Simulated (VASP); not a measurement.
Runs of VASP 6.6.1 on Ga2AsN. Symmetry: R3m, No. 160, trigonal system. The conventional cell has a = 3.626 Å, b = 3.626 Å, c = 17.766 Å, α = 90.00°, β = 90.00°, γ = 120.00°. Around Ga (site symmetry 3m) lie 3 N at 2.22 Å and 1 As at 2.22 Å. Ga (site symmetry 3m) has 3 As at 2.22 Å and 1 N at 2.22 Å as nearest neighbours. N (site symmetry 3m) is surrounded by 4 Ga at 2.22 Å. Around As (site symmetry 3m) lie 4 Ga at 2.22 Å. The cell comes from a database or a generator and needn't be the stable form of this composition.

```tsv
task	level	cell	k mesh	cutoff (eV)	mesh quality	gap on the mesh (eV)	pressure (GPa)	relaxed volume (Å³/atom)	largest force (eV/Å)
relaxation of cell and atoms	PBEsol	relaxed	3 × 3 × 3	600	coarse	none	0.0	(b)	-
relaxation of cell and atoms	r2SCAN	relaxed	8 × 8 × 8	600	not flagged	none	-0.1	16.77	0.01
relaxation of cell and atoms	PBE	relaxed	8 × 8 × 8	600	not flagged	none	0.0	(a)	0.01
band structure	PBEsol	as given	8 × 8 × 8	520	not flagged	-	4.6	-	4.29
```

Alike in all rows: potentials or basis VASP PAW PBE potentials, release 64 (Ga_d, N, As); no spin polarisation; smearing gaussian 0.02 eV.

Estimate the missing entries.

(a) 17.43; (b) 16.90.

Caveats: some runs use coarse meshes; the PAW data sets were made with another functional, which shifts forces and pressure a little (some runs).

A k mesh can miss the band edges, and the runs leave out spin-orbit coupling on As, Ga.

A gap of «none» marks a metal or a gap under the smearing width.

Not every run made on this cell is shown here.

Wall-clock times with 4 atoms in the input: PBEsol cell relaxation, 2.6 min; PBEsol band structure, 2.8 min; PBE cell relaxation, 12 min; r2SCAN cell relaxation, 60 min. They ran on one MPI rank of various AMD EPYC and Intel Xeon processors. Launch command: `mpirun -np 1 vasp_std > vasp.out`. The times give a sense of scale, and aren't a controlled comparison. The hosts were shared, so the times are rough.
